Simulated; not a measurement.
Theory: DFT PBE, scalar-relativistic, plane waves, PAW, and for the lanthanide a 4f-in-core norm-conserving potential. All cells share a 690 eV cutoff and Γ-centred k meshes spaced at most about 0.3 Å⁻¹ (about 0.25 or finer for metals, 2π included). No spin polarisation.

Each guess is relaxed in cell and atoms at zero pressure, on a coarse mesh first where it starts far from rest and then on a converged one. The steps can't lower the symmetry of the start, but it can rise. Energies are static (0 K, no zero-point motion).

This guess for TbS isn't its lowest structure:

```cif
data_structure
_symmetry_space_group_name_H-M 'P 1'
_symmetry_Int_Tables_number 1
_cell_length_a 4.4281
_cell_length_b 4.4281
_cell_length_c 4.4281
_cell_angle_alpha 60.000
_cell_angle_beta 60.000
_cell_angle_gamma 60.000
_cell_volume 61.40
loop_
_atom_site_label
_atom_site_type_symbol
_atom_site_fract_x
_atom_site_fract_y
_atom_site_fract_z
_atom_site_occupancy
Tb1 Tb 0.00000 0.00000 0.00000 1
S1 S 0.75000 0.75000 0.75000 1
```

Q: What does it relax into?

A: F-43m at 30.7 Å³/atom → F-43m (zinc blende type) at 28.9 Å³/atom. Conventional cell: a = 6.141 Å. Tb is surrounded by 4 S at 2.66 Å; S is surrounded by 4 Tb at 2.66 Å.

```xyz
2
Lattice="0.0000 3.0704 3.0704 3.0704 0.0000 3.0704 3.0704 3.0704 0.0000" Properties=species:S:1:pos:R:3 pbc="T T T"
Tb    0.0000    0.0000    0.0000
S     1.5352    1.5352    1.5352
```

Q: How far does this end lie above the lowest form of TbS relaxed in the same way, and what is that form?

A: It lies 0.43 eV/atom above the lowest of the 4 forms computed, a structure that the Crystallography Open Database (COD) lists, of the rock salt type. Space group Fm-3m (No. 225), cubic, a = 5.546 Å. Tb has 6 S at 2.77 Å; around S lie 6 Tb at 2.77 Å. That form has 21.3 Å³/atom and no gap on its mesh, nor has the guess's end. Counting S atoms around Tb (those within 1.25 times the shortest such distance or 1.15 times the sum of covalent radii, 1.27 where that leaves under three), the guess's end has Tb 4 and the lowest form has Tb 6.

In Fm-3m, F-43m an odd number of valence electrons (the lanthanide is held trivalent, its 4f shell in the core) allows no gap without spin; another valence of the lanthanide, a larger cell or a magnetic state could open one. Some structure types and database cells were kept out of the candidates from the start, so a known form may be missing.

The lanthanide is trivalent by construction, without f bands, f moments or other valences.
